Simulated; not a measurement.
Input and output of a field-response calculation (clamped ions) on ZnS (NiAs type) (r2SCAN). The geometry is the r2SCAN minimum.

```yaml
crystal:
  lattice:
    - [3.5895904811, 0.0, 0.0]
    - [-1.7947952405, 3.1086765458, 0.0]
    - [0.0, 0.0, 5.8799973221]
  atoms:
    - { symbol: Zn, position: [0.0, 0.0, 0.0] }
    - { symbol: Zn, position: [0.0, 0.0, 0.5] }
    - { symbol: S, position: [0.3333333333, 0.6666666667, 0.25] }
    - { symbol: S, position: [0.6666666667, 0.3333333333, 0.75] }
kpoints:
  mp_grid: { grid: [6, 6, 4] }
hamiltonian:
  xc: r2scan
scf:
  occupations: { method: fixed }
dielectric: {}
```

The output follows, shortened, with numbered blanks.
```
Pseudopotential: Zn, paw, valence charge 12, recommended cutoff 500 eV (meta_gga)
Pseudopotential: S, paw, valence charge 6, recommended cutoff 500 eV (meta_gga)
Functional definition: r2SCAN
Crystal: 4 atoms, lattice volume = 65.614 Å³
[1]
Bands: 22, of which v1, the nominal top of the filled ones, is band 18 counted from 1 (17 counted from 0)
Symmetry: 24 space group operations
[2]
SCF 1 converged in 9 iterations: F = -8465.545695 eV  dr2 = 8.54e-11
SCF 1 converged in 4 iterations: F = -8465.541339 eV  dr2 = 7.19e-8
SCF converged after 9 iterations
Free energy (F): -8465.545695 eV
Fermi energy:    8.132467 eV
  ε∞ (high-frequency dielectric tensor):
[3]
  Born effective charges Z* (e; rows j = field, columns β = displacement):
    site 0:
[4]
    site 1:
[5]
    site 2:
[6]
    site 3:
[7]
  ε∞ is read to err by 3.8e-2, Z* by 2.7e-2 e
```

Question: What stood in the gaps? They hold the Born charges, ε∞ (with the ionic part, where printed), cutoff and plane waves at Γ, the count of irreducible k points.

Answer:
```
[1]
Basis set: ecut = 500 eV, 1713 PW (Γ)
[2]
k-points: 47 of 144 (irreducible under 2 space group operations, time reversal used)
[3]
        8.629264     0.000000     0.000000
        0.000000     8.629264     0.000000
        0.000000     0.000000     9.306671
[4]
         2.87146    0.00000    0.00000
         0.00000    2.87146    0.00000
         0.00000    0.00000    3.07707
[5]
         2.87146    0.00000    0.00000
         0.00000    2.87146    0.00000
         0.00000    0.00000    3.07707
[6]
        -2.87146    0.00000    0.00000
         0.00000   -2.87146    0.00000
         0.00000    0.00000   -3.07707
[7]
        -2.87146    0.00000    0.00000
         0.00000   -2.87146    0.00000
         0.00000    0.00000   -3.07707
```

Run as `dft run input.yaml --threads 2 --pin off --max-ram 2211MiB --backend cpu --events-out ev --progress --plain --runs-dir out`. It took 5.1 min on 2 threads of Arm Neoverse N1, with other jobs on the host; peak host memory 1.2 GiB.

Simulation only: spin-unpolarised, and no claim that this is the phase found in nature.
